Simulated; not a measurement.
Three rocksalt compounds, relaxed with r2SCAN. Calculated for a static, non-magnetic cell.

```
compound  a (Å)
    LuAs  5.679
    LuBi  6.204
    LuSb  6.079
```

(1) What is the misfit strain of a coherent LuAs film on LuSb?

(2) By Vegard's law, which share x of LuBi in (LuAs)₁₋ₓ(LuBi)ₓ matches the substrate?

Results:

(1) ε∥ = (a_sub − a_film)/a_film = (6.079 − 5.679)/5.679 = +7.04 %: the film is in tension in the plane. At this size it stays coherent for a few layers at most.

(2) (1 − x) × 5.679 + x × 6.204 = 6.079 gives x = (6.079 − 5.679)/(6.204 − 5.679) = 0.762.

Timing: 12 timed runs behind this took 1.1 to 17 s of wall time each (median 6.6 s), on 2 to 4 threads of Arm Neoverse N1 or Arm Neoverse V2 (where recorded). Some shared hosts; development build.
